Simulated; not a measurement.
# Screening candidate structures of RbBH4

All numbers below come from DFT PBE, scalar-relativistic, plane waves, PAW. The screen uses 420 eV, coarse Γ-centred meshes (up to 0.6 Å⁻¹ on the start cell), Gaussian smearing of 0.15 eV, tolerances of 0.08 eV/Å and 0.8 GPa and 16 steps at most, with the symmetry of each start kept. No spin polarisation. Energies are free energies per atom, good to about 0.1 eV/atom between metallic cells, end volumes are rough, and groups of ends are read at 0.1 Å.

The candidates are structure types from databases with the species swapped and random cells on Wyckoff sites, with guessed sizes.

```
 #              made from                      sites  V start (Å³/atom)
 1  random sites (P4/mmm)          Rb 1c; B 1a; H 4l               13.5
 2     B4OsW cell (P-6m2)      Rb 1a; B 1f; H 2g, 2i               12.0
 3    random sites (P3m1)      Rb 1a; B 1a; H 3d, 1c               15.6
 4   GdCo4Si cell (P-6m2)      Rb 1a; B 1c; H 1e, 3k               13.3
 5   PrFeCo4 cell (P-6m2)      Rb 1e; B 1a; H 1c, 3k               14.4
 6      random sites (Pm)      Rb 1a; B 1b; H 2c, 2c               15.8
 7     random sites (P-6)      Rb 1a; B 1c; H 1b, 3k               13.0
 8    random sites (C2/m)  Rb 2d; B 2a; H 4h, 2b, 2c               16.6
 9    random sites (C2/m)      Rb 2d; B 2c; H 4i, 4i               16.2
10  Na4TeSe cell (P4/mmm)          Rb 1d; B 1a; H 4i               16.3
11    GdFeNi4 cell (Amm2)  Rb 2a; B 2a; H 2a, 2b, 4e               14.3
12    random sites (Immm)          Rb 2d; B 2a; H 8k               14.9
13     SrEuC4 cell (Cmmm)      Rb 2c; B 2a; H 4i, 4j               13.4
14    Zr4CuNi cell (I422)          Rb 2b; B 2a; H 8j               17.0
15    random sites (Cmmm)  Rb 2a; B 2d; H 4k, 2b, 2c               16.3
16    random sites (P4mm)          Rb 1a; B 1b; H 4d               16.3
17     random sites (R3m)      Rb 3a; B 3a; H 3a, 9b               13.0
18  random sites (I4/mmm)          Rb 2b; B 2a; H 8i               16.3
19    random sites (P4mm)          Rb 1a; B 1b; H 4f               14.1
20      TiVH4 cell (R-3m)      Rb 3b; B 3a; H 6c, 6c               11.0
21    NdSiNi4 cell (Cmmm)      Rb 2a; B 2c; H 4i, 4f               13.4
```

Task: What does the screen give?

Result: The lowest end has space group P-6m2 (No. 187) and 23.8 Å³/atom; only candidate 3 reaches it. The lowest start before relaxing, candidate 18, ends 0.19 eV/atom higher, so unrelaxed energies would have misled.

```csv
#,E start (eV/atom),E end (eV/atom),end group,V end (Å³/atom),finished,same end as
3,2.06,0.00,P-6m2,23.8,yes,-
9,0.36,0.11,Immm,13.7,yes,-
19,1.03,0.13,P4mm,15.4,stopped early,-
6,0.57,0.16,Pm,16.6,yes,-
1,0.38,0.19,P4/mmm,14.4,yes,-
18,0.30,0.19,I4/mmm,13.7,yes,-
20,1.50,0.39,R-3m,10.2,yes,-
15,1.14,0.46,P4/mmm,16.5,yes,-
2,1.52,0.48,P-6m2,13.6,stopped early,-
11,1.48,0.59,Amm2,12.0,stopped early,-
14,1.83,0.68,I422,15.9,stopped early,-
10,1.41,0.69,P4/mmm,9.1,yes,-
13,0.98,0.70,Cmmm,15.5,yes,-
17,1.36,0.71,R3m,9.8,stopped early,-
21,1.31,0.71,Cmmm,8.9,yes,-
4,1.32,0.79,P-6m2,10.8,yes,-
5,1.45,0.79,P-6m2,10.8,yes,4
16,1.56,0.91,P4mm,10.2,stopped early,-
12,1.68,0.95,Immm,11.7,stopped early,-
8,1.05,0.98,Cmmm,15.8,yes,-
7,1.76,1.32,P-6m2,20.4,yes,-
```

Energies count from the lowest end; groups are read at 0.1 Å. Cells stopped early, at the step cap or the time limit, are upper bounds. Ends are matched loosely, so a merged end can be a slightly distorted copy, and ends listed apart can be strained forms of one structure.

With hydrogen, zero-point motion can shift such differences by 10 meV/atom or more. The runs shown took about 4.2 CPU minutes on Arm Neoverse V2, a shared host. Some types were kept out of the candidates beforehand, so the set may lack a known form.
